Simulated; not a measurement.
MgSnP2 as one 4-atom ordering (P3m1) on the wurtzite lattice, relaxed with r2SCAN. Space group P3m1 (No. 156), trigonal; a = 4.135 Å, c = 6.794 Å in the conventional setting, 25.15 Å³ an atom. Around Mg lie 4 P at 2.47–2.66 Å; around Sn lie 4 P at 2.43–2.62 Å; around P lie 3 Sn at 2.62 Å and 1 Mg at 2.66 Å; around P lie 1 Sn at 2.43 Å and 3 Mg at 2.47 Å.

The axes x, y and z are those of this cell:
```
Mg Sn P
1.0
     4.13498    0.00000    0.00000
    -2.06749    3.58100    0.00000
     0.00000    0.00000    6.79449
Mg Sn P
1 1 2
Direct
  0.33333 0.66667 0.97545
  0.66667 0.33333 0.52528
  0.33333 0.66667 0.36648
  0.66667 0.33333 0.88279
```

Unstrained: The HSE06 gap is direct at Γ: 0.323 eV. Meshes: HSE06 6×6×4. Strains are changes of length per length. After each strain the atoms were relaxed again with r2SCAN within the symmetry that the strain leaves, so tilts or polar shifts that break it weren't tested; points keep the names that they have in the unstrained zone. Simulation only: spin-unpolarised, and no claim that this is the phase found in nature.

Question: Apply epitaxial -0.5 % in the xy plane, free normal strain +0.32 %. How far does the gap move, against the unstrained cell?

Answer: HSE06: the gap goes from 0.323 to 0.382 eV (+0.059 eV); with HSE06 the top three valence levels at Γ, grouped 2+1 from the top over 700 meV, become 2+1 over 762 meV.

Question: Apply isotropic -5.0 % on every length. How far does the gap move, against the unstrained cell?

Answer: HSE06: the gap goes from 0.323 to 1.085 eV (+0.762 eV).

Question: Estimate what uniaxial +0.5 % along z, other directions held does to the gap.

Answer: HSE06: the gap goes from 0.323 to 0.316 eV (-0.007 eV); with HSE06 the top three valence levels at Γ, grouped 2+1 from the top over 700 meV, become 2+1 over 733 meV.

Spin-orbit coupling is left out, which matters wherever the heavy atoms make up the band edges.

The meshes of the hybrids are coarse, so their gaps aren't converged to the digits shown.

The splittings at Γ are without spin-orbit coupling, which regroups them where it is of like size or larger.

Time and hardware: 4 timed runs behind this (HSE06 single point; inputs of 4 atoms) needed 5.3 to 8.3 min of wall time each, on 2 threads (processor not recorded). The program was a development build.
